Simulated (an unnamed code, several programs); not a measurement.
GaN (rocksalt), relaxed with r2SCAN in the unnamed code (plane waves, PAW): it is cubic, Fm-3m (No. 225); conventional cell a = 4.217 Å, 9.37 Å³ an atom. Ga is surrounded by 6 N at 2.11 Å; N is surrounded by 6 Ga at 2.11 Å. The cell was then scaled with its shape and fractional coordinates held. Computed, not measured; no magnetism was allowed, and whether the structure is a known phase isn't checked.

```tsv
V (Å³/atom)	E (meV/atom)
8.812	28.64
9.093	6.73
9.374	0.00
9.937	23.20
```

**Question.** Pass a cubic E = c₀ + c₁u + c₂u² + c₃u³, with u = V − 9.304 Å³, through these points.

**Answer.** c₀ = 0.38, c₁ = -11.315, c₂ = 85.477, c₃ = -16.8195 (meV and Å³).

**Question.** Where is the minimum, and what bulk modulus follows?

**Answer.** dE/du = 0 at u = +0.068, so V₀ = 9.37 Å³. B = V₀ d²E/dV² = 9.37 × (2c₂ + 6c₃u) = 9.37 × 164.138 = 1538 meV/Å³, and 1 meV/Å³ is 0.16022 GPa: 246 GPa. A third-order Birch-Murnaghan fit to all five points gives 9.37 Å³ and 244 GPa.

**Question.** Predict the energy and the pressure at the withheld volume, 9.655 Å³.

**Answer.** With u = +0.351: E ≈ 6.21 meV and P = −dE/dV ≈ -6.81 GPa. The run gives 6.17 meV and, from its stress, -6.78 GPa.

Timing: 5 of the runs behind this (r2SCAN single point; inputs of 2 atoms) needed 1.1 to 1.2 s of wall time each (median 1.1 s), on 2 threads of Arm Neoverse V1. Launch command: `dft run input.yaml --threads 2 --pin off --max-ram 2764MiB --backend cpu --events-out ev --progress --plain --runs-dir out`. The hosts were shared, and the unnamed code was a development build.
